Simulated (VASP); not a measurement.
# Al (an interface model) in VASP: single point with PBE+D3(BJ)

Aim: the single point of Al (an interface model) with PBE+D3(BJ).

Everything below comes from runs of VASP 6.6.1. Logs are shortened: lines on timing, memory, paths and dates and some standing lists are left out, and cuts for length are marked.

## Step 1: The crystal as given

The cell holds a interface, 11 atoms: a = 2.857 Å, b = 2.857 Å, c = 25.767 Å, α = 90.00°, β = 90.00°, γ = 120.00°.

The cell was built by a generator and needn't be a form met in nature.

## Step 2: Single point, PBE+D3(BJ)

File INCAR:

```
PREC     = Accurate       # precision mode
ENCUT    = 520            # plane-wave cutoff, eV
EDIFF    = 1E-6           # SCF threshold, eV
ISMEAR   = 1              # smearing method
SIGMA    = 0.1            # smearing width, eV
LREAL    = F              # projectors in reciprocal space
LASPH    = T              # aspherical terms in the spheres
NELM     = 100            # most SCF steps
ALGO     = Fast           # electronic algorithm
ISIF     = 2              # what is computed and relaxed
LWAVE    = F              # write WAVECAR
LCHARG   = F              # write CHGCAR
GGA      = PE             # functional
IVDW     = 12             # dispersion correction
NBANDS   = 28             # bands
```

File KPOINTS:

```
regular mesh
0
Gamma
  21 21 3
```

File POSCAR:

```
Al
1.0
    2.8572812558     -0.0000000290      0.0000000000
   -1.4286406028      2.4744781677      0.0000000000
    0.0000000000      0.0000000000     25.7674911065
Al
11
Direct
    0.0000000000      0.0000000000      0.0006761595
    0.3333333333      0.6666666667      0.0920085053
    0.6666666667      0.3333333333      0.1823755500
    0.0000000000      0.0000000000      0.2731170772
    0.3333333333      0.6666666667      0.3638169107
    0.6666666667      0.3333333333      0.4545454154
    0.0000000000      0.0000000000      0.5452739201
    0.3333333333      0.6666666667      0.6359737536
    0.6666666667      0.3333333333      0.7267152807
    0.0000000000      0.0000000000      0.8170823254
    0.3333333333      0.6666666667      0.9084146712
```

Potentials or basis: VASP PAW PBE potentials, release 64 (Al).

Launch:

```sh
$ cat potpaw_PBE.64/Al/POTCAR > POTCAR
$ mpirun -np 1 vasp_std > vasp.out
```

OUTCAR:

```text
PREC = Accurate
   ENCUT = 520
   EDIFF = 1E-6
   ISMEAR = 1
   LREAL = F
   LASPH = T
   NELM = 100
   ISIF = 2
   GGA = PE
   IVDW = 12
 IVDW          = 12

 ion  position               nearest neighbor table
   1  0.000  0.000  0.001-   2 2.87   2 2.87   2 2.87  11 2.89  11 2.89  11 2.89
   2  0.333  0.667  0.092-   3 2.85   3 2.85   3 2.85   1 2.87   1 2.87   1 2.87
   3  0.667  0.333  0.182-   2 2.85   2 2.85   2 2.85   4 2.86   4 2.86   4 2.86
   4  0.000  0.000  0.273-   5 2.86   5 2.86   5 2.86   3 2.86   3 2.86   3 2.86
   5  0.333  0.667  0.364-   4 2.86   4 2.86   4 2.86   6 2.86   6 2.86   6 2.86
   6  0.667  0.333  0.455-   5 2.86   5 2.86   7 2.86   7 2.86   7 2.86   5 2.86
   7  0.000  0.000  0.545-   8 2.86   8 2.86   8 2.86   6 2.86   6 2.86   6 2.86
   8  0.333  0.667  0.636-   7 2.86   7 2.86   7 2.86   9 2.86   9 2.86   9 2.86
   9  0.667  0.333  0.727-  10 2.85  10 2.85  10 2.85   8 2.86   8 2.86   8 2.86
  10  0.000  0.000  0.817-   9 2.85   9 2.85   9 2.85  11 2.87  11 2.87  11 2.87
  11  0.333  0.667  0.908-  10 2.87  10 2.87  10 2.87   1 2.89   1 2.89   1 2.89

  LATTYP: Found a hexagonal cell.
 ALAT       =     2.8572812558
 C/A-ratio  =     9.0181850506

  Lattice vectors:

 A1 = (   2.8572812558,  -0.0000000290,   0.0000000000)
 A2 = (  -1.4286406028,   2.4744781677,   0.0000000000)
 A3 = (   0.0000000000,   0.0000000000,  25.7674911065)

Analysis of symmetry for initial positions (statically):
=====================================================================
 Subroutine PRICEL returns:
 Original cell was already a primitive cell.

 Routine SETGRP: Setting up the symmetry group for a
 hexagonal supercell.

 Subroutine GETGRP returns: Found 12 space group operations
 (whereof  6 operations were pure point group operations)
 out of a pool of 24 trial point group operations.

The static configuration has the point symmetry C_3v.
 The point group associated with its full space group is D_3d.

Analysis of symmetry for dynamics (positions and initial velocities):
=====================================================================
 Subroutine PRICEL returns:
 Original cell was already a primitive cell.

 Routine SETGRP: Setting up the symmetry group for a
 hexagonal supercell.

 Subroutine GETGRP returns: Found 12 space group operations
 (whereof  6 operations were pure point group operations)
 out of a pool of 24 trial point group operations.

The dynamic configuration has the point symmetry C_3v.
 The point group associated with its full space group is D_3d.

 Subroutine INISYM returns: Found 12 space group operations
 (whereof  6 operations are pure point group operations),
 and found     1 'primitive' translations

[... 128 lines left out ...]
   EFERMI_NEDOS =   21; number of points for ismear=-14 and -15
   IALGO  =     68    algorithm
   IMIX   =      4    mixing-type and parameters
     AMIX     =   0.40;   BMIX     =  1.00
     AMIX_MAG =   1.60;   BMIX_MAG =  1.00
  volume/ion in A,a.u.               =      16.56       111.77
  Fermi-wavevector in a.u.,A,eV,Ry     =   0.926282  1.750419 11.673776  0.857998
  Thomas-Fermi vector in A             =   2.052228
   LORBIT       =      0    0 simple, 1 ext, 2 COOP (PROOUT), +10 PAW based schemes
   GGA     = PE    functional components
   LHFCALC =     F    Hartree Fock is set to
   AEXX    =    0.0000 exact exchange contribution
   IVDW    =    12    specifies the selected vdW correction
   LEPSILON=     F    determine dielectric tensor
   LRPA    =     F    only Hartree local field effects (RPA)
 non-spin polarized calculation
 RMM-DIIS sequential band-by-band and
 Methfessel and Paxton  Order N= 1 SIGMA  =   0.10
  energy-cutoff  :      520.00
  volume of cell :      182.18
 maximum number of plane-waves:      4943
 NGX is ok and might be reduce to    24
   NGX = 11   NGY = 11   NGZ = 95

 number of electron      33.0000000 magnetization

 Free energy of the ion-electron system (eV)
  ---------------------------------------------------
  ext. energy  EPLUGINS =         0.00000000
  ---------------------------------------------------
  free energy    TOTEN  =       -41.16318379 eV

  energy without entropy =      -41.16188596  energy(sigma->0) =      -41.16275118

 E-fermi :   7.9700     XC(G=0): -10.1832

 val. band max:        7.9659224836   @ k =  -0.1905  -0.4286   0.3333
 cond. band min:       7.9838337075   @ k =  -0.1429   0.4762   0.3333
 fundamental gap:      0.0179112239
 Fermi energy:         7.9700355672

 k-point     1 :       0.0000    0.0000    0.0000
  band No.  band energies     occupation
      1      -3.1518      2.00000
      2      -2.9451      2.00000
      3      -2.9046      2.00000
      4      -2.2650      2.00000
      5      -2.2511      2.00000
      6      -1.1559      2.00000
[... 733 lines left out ...]
     27      13.0851      0.00000
     28      13.2294      0.00000

 [... further k-points ...]

------------------------ aborting loop because EDIFF is reached ----------------------------------------

 Edisp (eV)   -3.68511

 E8    (eV) :    -1.6477

  FORCE on cell =-STRESS in cart. coord.  units (eV):
  Direction    XX          YY          ZZ          XY          YZ          ZX
  --------------------------------------------------------------------------------------
  -------------------------------------------------------------------------------------
  Total      -4.16345    -4.16345    -3.88197     0.00000     0.00000    -0.00000
  in kB     -36.61470   -36.61470   -34.13928     0.00000     0.00000    -0.00000
  external pressure =      -35.79 kB  Pullay stress =        0.00 kB

 VOLUME and BASIS-vectors are now :
 -----------------------------------------------------------------------------
  energy-cutoff  :      520.00
  volume of cell :      182.18
      direct lattice vectors                 reciprocal lattice vectors
     2.857281256 -0.000000029  0.000000000     0.349983049  0.202062803  0.000000000
    -1.428640603  2.474478168  0.000000000     0.000000004  0.404125613  0.000000000
     0.000000000  0.000000000 25.767491106     0.000000000  0.000000000  0.038808590

 POSITION                                       TOTAL-FORCE (eV/Angst)
 -----------------------------------------------------------------------------------
      0.00000      0.00000      0.01742         0.000000      0.000000     -0.004751
      0.00000      1.64965      2.37083         0.000000     -0.000000     -0.007257
      1.42864      0.82483      4.69936        -0.000000     -0.000000      0.005941
      0.00000      0.00000      7.03754        -0.000000      0.000000      0.000737
      0.00000      1.64965      9.37465        -0.000000     -0.000000      0.002389
      1.42864      0.82483     11.71249         0.000000     -0.000000      0.000000
      0.00000      0.00000     14.05034         0.000000      0.000000     -0.002389
      0.00000      1.64965     16.38745         0.000000     -0.000000     -0.000737
      1.42864      0.82483     18.72563         0.000000      0.000000     -0.005941
      0.00000      0.00000     21.05416         0.000000      0.000000      0.007257
      0.00000      1.64965     23.40757        -0.000000     -0.000000      0.004751
 -----------------------------------------------------------------------------------
    total drift:                               -0.000000      0.000000     -0.000001

  FREE ENERGIE OF THE ION-ELECTRON SYSTEM (eV)
  ---------------------------------------------------
  free  energy   TOTEN  =       -44.8482957124 eV

  energy  without entropy=      -44.8469978837  energy(sigma->0) =      -44.84786310
```

stdout:

```text
POSCAR found type information on POSCAR Al
 POSCAR found :  1 types and      11 ions
 scaLAPACK will be used
 LDA part: xc-table for (Slater+PW92), standard interpolation
 POSCAR, INCAR and KPOINTS ok, starting setup
 FFT: planning ... GRIDC
 FFT: planning ... GRID_SOFT
 FFT: planning ... GRID
 WAVECAR not read
 entering main loop
```

Wall time 6.1 min (1 thread of Intel Xeon 6975P-C (Granite Rapids), shared host); peak memory 0.61 GiB.

Results:

```yaml
Free_energy: -44.8483 eV
Pressure: -3.6 GPa
Largest_force: 0.007 eV/Å
Band_gap_on_the_k_mesh: none (metal or under the smearing width)
Dispersion_energy_per_atom: -0.335 eV
```

Forces on the atoms (eV/Å):
```
Al   0.000  0.000 -0.005
Al   0.000  0.000 -0.007
Al   0.000  0.000  0.006
Al   0.000  0.000  0.001
Al   0.000  0.000  0.002
Al   0.000  0.000  0.000
Al   0.000  0.000 -0.002
Al   0.000  0.000 -0.001
Al   0.000  0.000 -0.006
Al   0.000  0.000  0.007
Al   0.000  0.000  0.005
```

Stress tensor (GPa, compression positive):
```
-3.66  0.00  0.00
 0.00 -3.66  0.00
 0.00  0.00 -3.41
```
